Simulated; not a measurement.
## TlF, one cell by several methods

```xyz
2
Lattice="0.0000 3.1023 3.0328 3.1023 0.0000 3.0328 3.1023 3.1023 0.0000" Properties=species:S:1:pos:R:3 pbc="T T T"
Tl    0.0000    0.0000    0.0000
F     1.5512    1.5512    1.5164
```

Atoms are numbered in the order listed.

The cell was built from the zincblende type and relaxed in the same program; it needn't be a known or the stable phase. The listed cell was then made from it by scaling, straining or moving an atom.

Spin–orbit coupling is left out, though it moves levels of the heavy atoms by tenths of an eV or more.

Levels of theory: DFT, PBE, PAW with the program's default frozen-core files, scalar-relativistic; DFT, PBE, all-electron PAW with datasets made for the crystal, scalar-relativistic; DFT, PBE, all-electron LAPW, scalar-relativistic.

For PAW: a Γ-centred 13×13×13 k mesh, Fermi–Dirac smearing of 0.05 eV, cutoff 420 eV, no spin polarisation. The crystal-made all-electron datasets (AE datasets) take a cutoff of 240 eV at this cell. LAPW targets a basis error of 0.5 meV/atom. The runs share mesh, smearing and spin set-up. Plane-wave (PAW) pressures include the program's estimate of the Pulay term.

Stress and pressure are positive in compression.

The change that made this cell: z strained by -1.5 % at fixed volume.

Spin–orbit coupling is left out, which moves gradients at and beside heavy atoms by some per cent and at worst by a factor of two.

```
                             quantity    PAW  AE datasets   LAPW
                       pressure (GPa)   0.01         0.01   0.01
                      stress xx (GPa)  -0.01        -0.01  -0.01
                      stress zz (GPa)   0.05         0.04   0.04
                        band gap (eV)  3.227        3.226  3.226
field gradient Vzz at Tl1 (10²¹ V/m²)   0.70         0.73      –
 field gradient Vzz at F2 (10²¹ V/m²)  -0.11        -0.11      –
```

Time and hardware: 3 timed runs behind this (inputs of 2 atoms) needed 14 s to 1.9 min of wall time each, on one thread (processor not recorded). The program was a development build.
